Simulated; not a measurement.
Relaxed sheet of SnO2 (a trial structure of the 1H type):

```
CELL_PARAMETERS angstrom
3.09037 0.00000 0.00000
-1.54518 2.67634 0.00000
0.00000 0.00000 32.00000
ATOMIC_POSITIONS crystal
Sn 0.00000 0.00000 0.50000
O 0.33333 0.66667 0.53845
O 0.33333 0.66667 0.46155
```

Computed with an electronic-structure code, DFT PBE+D3(BJ), scalar-relativistic, plane waves, PAW. Cutoff 420 eV; k points 12×12×1 on the computed 3-atom cell (Γ-centred); Gaussian smearing, width 0.02 eV; no spin polarisation. No periodic images along c.

Atoms relax at each strain; stress is positive in compression. Unstrained: gap 0.69 eV, thickness 2.461 Å.

(1) Which strain in the plane gives ΔE (meV/cell) = 15.4, σxx (N/m) = -2.94, σyy (N/m) = -0.97?

Gaps are read on the k points sampled, so a band crossing between them can be missed.

Answers

(1) Strain along x (y held) of +2 %. Stress that grows in proportion gives ΔE = ½σεA, with A = 8.27 Å² unstrained, so ε is about +2.0 %; negative stress means stretching. The gap is then 0.56 eV.

Wall-clock times with 3 atoms in the input, where recorded: PBE+D3(BJ) cell relaxation, 10 s; PBE+D3(BJ) relaxation (3 runs), 33 to 39 s each. They ran on one thread of AMD EPYC 9R45 (Zen 5). This isn't a like-for-like benchmark. The hosts were shared, and the program was a development build.
